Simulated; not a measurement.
The system is CrN.

```
Cr N
1.0
     0.00000    2.37642    2.37642
     2.37642    0.00000    2.37642
     2.37642    2.37642    0.00000
Cr N
1 1
Cartesian
  0.0000 0.0000 0.0000
  1.1882 1.1882 1.1882
```

The cell comes from a database or a generator and needn't be the stable form of this composition.

Base run:

| Property | Result |
| --- | --- |
| Program | unnamed code |
| Functional | PBE |
| Potentials or basis | built-in PAW |
| Cutoff | 420 eV (not typed: the program's choice for these potentials) |
| k mesh | 8 × 8 × 8 |
| Occupations | fermi-dirac, width 0.05 eV |
| Spin | collinear spin, ferromagnetic start |
| Starting moments | [3.8, 0.0] μB |
| Fixed moment | 3.8 μB |

Its results: pressure -9.0 GPa; site moments Cr +2.76; N +0.19 μB.

Question: The run is repeated on the same cell with these changes: fixed moment from 3.8 μB to 0.8 μB; moments at the start from [3.8, 0.0] to [0.8, 0.0]. What comes out?

Answer: Pressure -37.8 GPa; site moments Cr +0.82; N -0.12 μB.

Caveats: the total moment is fixed, so each spin has its own Fermi level; a cell with one magnetic atom can't hold antiferromagnetic order, which such compounds often take; the thresholds are loose for stress; the pressure on the cell as given is tens of GPa (some runs).

Timing: two timed runs behind this (PBE single point; inputs of 2 atoms) took 2.9 s of wall time each, on 2 threads of Intel Xeon Platinum 8259CL (Skylake/Cascade Lake). Launch command: `dft run input.yaml --threads 2 --pin off --max-ram 5632MiB --backend cpu --events-out ev --progress --plain --runs-dir out`. The hosts were shared, so the times are rough. The program was a development build.
